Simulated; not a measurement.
Be4Se3S as one 8-atom ordering (I-42m) on the zincblende lattice at its r2SCAN geometry, run in a PAW code at 2 levels of theory. (Calculated; spin-unpolarised; the phase may be known or hypothetical.)

The r2SCAN input:
```yaml
crystal:
  lattice:
    - [-2.5444718123, 2.5444718123, 5.0862146766]
    - [2.5444718123, -2.5444718123, 5.0862146766]
    - [2.5444718123, 2.5444718123, -5.0862146766]
  atoms:
    - { symbol: S, position: [0.0, 0.0, 0.0] }
    - { symbol: Be, position: [0.637543787, 0.637543787, 0.5183511829] }
    - { symbol: Se, position: [0.25, 0.75, 0.5] }
    - { symbol: Be, position: [0.8808073959, 0.362456213, 0.0] }
    - { symbol: Se, position: [0.5, 0.5, 0.0] }
    - { symbol: Be, position: [0.1191926041, 0.1191926041, 0.4816488171] }
    - { symbol: Se, position: [0.75, 0.25, 0.5] }
    - { symbol: Be, position: [0.362456213, 0.8808073959, 0.0] }
kpoints:
  mp_grid: { grid: [8, 8, 8] }
  band_path:
    path:
      - [0.0, 0.0, 0.0]
      - [0.0, 0.0, 0.5]
      - [0.25, 0.25, 0.25]
      - [0.0, 0.5, 0.0]
      - [0.5, 0.5, -0.5]
      - [0.3125670853, 0.6874329147, -0.3125670853]
      - [-0.3125670853, 0.3125670853, 0.3125670853]
      - [-0.1251341705, 0.1251341705, 0.5]
      - [0.5, 0.5, -0.1251341705]
    npoints: 1
hamiltonian:
  xc: r2scan
scf:
  occupations: { method: fixed }
  n_extra_bands: 6
output:
  forces: true
  stress: true
  eigenvalues: true
```

Main results, then, where recorded, the levels near the gap in eV from the Fermi energy (columns number the bands from 0), one row a point of the path (Γ, X, P, N, M, S, S₀, R, G):
```
Crystal: 8 atoms, lattice volume = 131.719 Å³
Symmetry: 8 space group operations
Space group: I-42m (ITA 121)
```
```
Basis set: ecut = 500 eV, 3411 PW (Γ)
k-points: 59 of 512 (time reversal used)
SCF converged after 7 iterations
Free energy (F): -17721.550989 eV
Fermi energy:    6.290590 eV
--- Forces (eV/Å), atoms counted from 1 ---
  atom   1  S       0.00000      0.00000      0.00000
  atom   2  Be      0.00079      0.00079      0.00003
  atom   3  Se      0.00000      0.00000      0.00000
  atom   4  Be    -0.00079      0.00079    -0.00003
  atom   5  Se      0.00000      0.00000      0.00000
  atom   6  Be    -0.00079    -0.00079      0.00003
  atom   7  Se      0.00000      0.00000      0.00000
  atom   8  Be      0.00079    -0.00079    -0.00003
--- Stress (GPa, compression-positive) ---
       -0.000683       0.000000       0.000000
        0.000000      -0.000683       0.000000
        0.000000       0.000000      -0.001117
  P = ⅓ Tr σ = -0.0008 GPa (-0.008 kbar)
```
```tsv
band_27	band_28	band_29	band_30	band_31	band_32	band_33
-2.697	-0.002	0.000	0.000	3.187	4.793	5.374
-1.075	-0.901	-0.895	-0.811	5.079	5.213	5.634
-1.322	-1.322	-0.864	-0.849	5.560	5.636	5.902
-2.064	-2.033	-1.433	-0.907	5.453	5.583	5.953
-1.816	-1.816	-1.414	-1.414	3.080	3.315	4.432
-2.124	-2.023	-1.102	-0.888	4.007	5.579	5.819
-2.124	-2.023	-1.102	-0.888	4.007	5.579	5.819
-1.384	-1.158	-1.076	-0.912	5.293	5.444	6.262
-1.384	-1.158	-1.076	-0.912	5.293	5.444	6.262
```

r2SCAN gives an indirect gap of 3.08 eV, from Γ to M; the least direct gap is 3.19 eV at Γ.

PBE0. Against the first input these blocks differ (the band path and keys that only write files left aside):
```yaml
kpoints:
  mp_grid: { grid: [4, 4, 4] }
hamiltonian:
  xc: pbe0
```

```
Basis set: ecut = 420 eV, 2577 PW (Γ)
k-points: 13 of 64 (time reversal used)
Exchange kernel: α = 0.2500, full range, Wigner–Seitz truncation, v(0) = 14308.7324 eV·Å³, q-mesh 4×4×4
hybrid outer 1: dexx = +1.804e-2 eV, tail = 1.52e-4 eV
hybrid outer 2: dexx = +1.561e-6 eV, tail = 5.34e-8 eV, Δε = 1.28e-3 eV, ΔF = 6.00e-5 eV/Å
hybrid SCF converged: 2 outer / 13 inner (+2 warm-up)
Free energy (F): -17693.576184 eV
Fermi energy:    5.584528 eV
--- Forces (eV/Å), atoms counted from 1 ---
  atom   1  S       0.00000      0.00000      0.00000
  atom   2  Be      0.00520      0.00520      0.00537
  atom   3  Se      0.00000      0.00000      0.00000
  atom   4  Be    -0.00520      0.00520    -0.00537
  atom   5  Se      0.00000      0.00000      0.00000
  atom   6  Be    -0.00520    -0.00520      0.00537
  atom   7  Se      0.00000      0.00000      0.00000
  atom   8  Be      0.00520    -0.00520    -0.00537
--- Stress (GPa, compression-positive) ---
       -0.768311       0.000000       0.000000
        0.000000      -0.768311       0.000000
        0.000000       0.000000      -0.775222
  P = ⅓ Tr σ = -0.7706 GPa (-7.706 kbar)
```
```tsv
band_27	band_28	band_29	band_30	band_31	band_32	band_33
-2.891	-0.003	0.000	0.000	4.265	5.983	6.399
-1.165	-0.968	-0.951	-0.873	6.205	6.353	6.833
-1.416	-1.416	-0.929	-0.913	6.722	6.825	7.058
-2.209	-2.178	-1.543	-0.972	6.616	6.761	7.164
-1.942	-1.942	-1.516	-1.516	4.164	4.387	5.545
-2.278	-2.165	-1.180	-0.959	5.115	6.770	7.014
-2.278	-2.165	-1.180	-0.959	5.115	6.770	7.014
-1.483	-1.250	-1.146	-0.978	6.430	6.581	7.477
-1.483	-1.250	-1.146	-0.978	6.430	6.581	7.477
```

The PBE0 gap is indirect, 4.16 eV (Γ to M), below the direct gap of 4.26 eV at Γ. The mean pressure is -0.8 GPa (compression positive), so PBE0 would shrink the cell's volume. The stress of a hybrid is loosely converged here.

Small level splittings and stresses of the hybrids carry the error of their coarser meshes.

Totals of different functionals can't be compared.

Spin-orbit coupling is left out.

Wall-clock times with 8 atoms in the input: PBE band structure, 16 s on 2 threads; r2SCAN single point, 21 s on 2 threads; r2SCAN relaxation, 28 s on 2 threads; PBE relaxation, 78 s on 2 threads; PBE0 single point, 81 s on one NVIDIA H100 GPU, with 2 threads. They ran on 2 threads of AMD EPYC 7R13 (Zen 3), plus one NVIDIA H100 GPU for one of the runs. Each time covers all that its run computed. The hosts were shared, and the program was a development build.
